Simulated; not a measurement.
Relaxed sheet of SrCl$_{2}$ (a trial structure of the 1T type), cell area A = 16.772 Å²:

```
Sr Cl
1.0
     4.40071    0.00000    0.00000
    -2.20036    3.81113    0.00000
     0.00000    0.00000   32.00000
Sr Cl
1 2
Direct
  0.00000 0.00000 0.50000
  0.33333 0.66667 0.54417
  0.66667 0.33333 0.45583
```

All numbers below come from an electronic-structure code, DFT PBE+D3(BJ), scalar-relativistic, plane waves, PAW. Cutoff 420 eV; k points 6×6×1 on the computed 3-atom cell (Γ-centred); Gaussian smearing, width 0.02 eV; no spin polarisation. The sheet is isolated along c (Coulomb cut-off).

Under biaxial strain, atoms relaxed, stress positive in compression; ΔE is the free energy at this smearing, of which the stress is the derivative:

```csv
strain (%),σxx (N/m),σyy (N/m),ΔE (meV/cell),thickness (Å)
-2,0.542,0.542,11.28,2.928
+2,-0.493,-0.493,10.62,2.727
```

Problem. Which in-plane elastic constants follow from the stresses?

Solution. With εxx = εyy = ε the tension along x is (C11 + C12)ε. The central difference gives C11 + C12 = (0.542 − (-0.493))/0.04 = 25.9 N/m and C22 + C12 = 25.9 N/m. The layer modulus for a change of area, (C11 + C22 + 2C12)/4, is 12.9 N/m.

Problem. Do the energies agree?

Solution. The second difference [ΔE(−ε) + ΔE(+ε)]/(A·ε²) = (11.28 + 10.62) meV/(16.772 Å² × 0.0004) × 16.02 N/m per eV/Å² = 52.3 N/m should equal C11 + C22 + 2C12 = 51.8 N/m; they differ by 1.1 %, so the two routes agree. The stress in compression and in tension differ in size because of the third-order constants.

Problem. The unstrained thickness between the outer atoms is 2.827 Å. How does it respond?

Solution. d ln t/dε = (2.727 − 2.928)/(2.827 × 0.04) = -1.78: the sheet thins as it is stretched, as its bonds turn towards the plane.

Problem. The gap on the k mesh is 6.018 eV at −2 %, 5.868 eV unstrained and 5.715 eV at +2 %. What is its slope?

Solution. On the stretched side -77 meV a percent, on the compressed side -75 meV a percent.

Wall-clock times with 3 atoms in the input, where recorded: PBE+D3(BJ) cell relaxation, 14 s; PBE+D3(BJ) relaxation (5 runs), 19 to 24 s each. They ran on one thread (processor not recorded). Each time covers all that its run computed. The program was a development build.
